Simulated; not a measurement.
# K2ZnCl4 — electrostatic potentials at the K nuclei

Cell: a COD entry (perhaps calculated rather than measured), ions relaxed with PBE at fixed cell.

```cif
data_K2ZnCl4
_symmetry_space_group_name_H-M 'Pnma'
_symmetry_Int_Tables_number 62
_cell_length_a 9.0460
_cell_length_b 6.8820
_cell_length_c 12.5790
_cell_angle_alpha 90.000
_cell_angle_beta 90.000
_cell_angle_gamma 90.000
loop_
_atom_site_label
_atom_site_type_symbol
_atom_site_symmetry_multiplicity
_atom_site_Wyckoff_symbol
_atom_site_fract_x
_atom_site_fract_y
_atom_site_fract_z
K1 K 4 c 0.6213 0.7500 0.5735
K5 K 4 c 0.4753 0.7500 0.1768
Zn Zn 4 c 0.2194 0.7500 0.5711
Cl13 Cl 8 d 0.3301 0.0084 0.6487
Cl21 Cl 4 c 0.9713 0.7500 0.5840
Cl25 Cl 4 c 0.3042 0.7500 0.3997
```

One atom of each set is listed.

All values are calculated (DFT, r2SCAN, plane waves and PAW, scalar-relativistic, 500 eV cutoff, Γ-centred 3×4×3 k-points, Fermi–Dirac smearing 0.02 eV), not measured.

The potential at a nucleus is that of all electrons and the other nuclei. A higher potential binds the core electrons more strongly, so differences between sites of one element are the initial-state part of core-level shifts.

Q: Rank the K sites by the potential at the nucleus, lowest first, and give each against the lowest.
A. K1: 8 Cl at 3.17–3.61 Å
B. K5: 9 Cl at 3.13–3.67 Å

A: B (0.00 V), A (0.36 V).

Run time: the run behind this (28 atoms in its input) took 3.9 min of wall time on one thread of Arm Neoverse V2. Launch command: `dft run input.yaml --threads 1 --pin off --max-ram 3072MiB --backend cpu --events-out ev --progress --plain --runs-dir out`. The host was shared, so the time is rough. The program was a development build.
